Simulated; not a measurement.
## Competing defect configurations in cubic perovskite KNbO3, charge 0

Calculated with an electronic-structure code (density functional theory, PAW, plane waves); no spin–orbit coupling unless a column names it. Supercell K8Nb8O24Mg, charge 0, a = 7.973 Å, b = 7.973 Å, c = 7.973 Å, α = 90.00°, β = 90.00°, γ = 90.00°, the single k point (¼, ¼, ¼). All starts hold the same atoms, so total energies compare directly. Each was relaxed with PBEsol in a fixed cell; other functionals are single points on PBEsol atoms.

Starts (places in fractions of the cell):
- start 1: Mg started at a second open point at (0.500, 0.750, 0.500)
- start 2: an added Mg started as a split pair with a Nb atom at (0.250, 0.250, 0.250)
- start 3: Mg started in the widest void at (0.250, 0.500, 0.500)
- start 4: Mg started on an O site and O started in the widest void, 1.99 Å apart at the start at (0.250, 0.250, 0.500; 1.000, 0.250, 0.500)
- start 5: Mg started midway between two neighbours at (0.375, 0.375, 0.500)

**Question.** Which start is likely to end lowest, and by about how much?

**Answer.** All starts ended in one structure, by their energies and neighbours.

```
  start  PBEsol energy above the lowest (eV)  r²SCAN energy above the lowest (eV)  moment (μB, PBEsol)    nearest atoms at the end (Å)
start 1                                 0.01                                 0.02   0.0 (absolute 1.8)  O 1.93, O 1.93, O 1.93, O 1.93
start 2                                 0.00                                 0.01   0.0 (absolute 1.7)  O 1.93, O 1.93, O 1.93, O 1.93
start 3                                 0.00                                 0.01   0.0 (absolute 1.7)  O 1.93, O 1.93, O 1.93, O 1.93
start 4                                 0.00                                 0.00   0.0 (absolute 1.8)  O 1.93, O 1.93, O 1.93, O 1.93
start 5                                 0.01                                 0.02   0.0 (absolute 1.8)  O 1.93, O 1.93, O 1.93, O 1.93
```

 In start 2, start 4, start 5 an atom moved over 1.2 Å, so the end is another structure than the start's name says.

Nearest atoms count from the first placed atom, else from the first vacant site. Each end is a point of small forces, not tested as a minimum, and a lower structure may exist that no start reached. The ideal cubic host may itself distort, and open points of one kind can be equal by symmetry.

Wall-clock times with 41 atoms in the input: r2SCAN single point (5 runs), 44 to 76 s each; PBEsol relaxation (5 runs), 97 s to 3.8 min each. They ran on 7 threads of Arm Neoverse V2. Launch command: `dft run in.yaml --threads 7 --pin off --max-ram 13300MiB --runs-dir r --events-out ev --progress --plain`. Each time covers all that its run computed. The machines were shared, so the times are rough. The program was a development build.
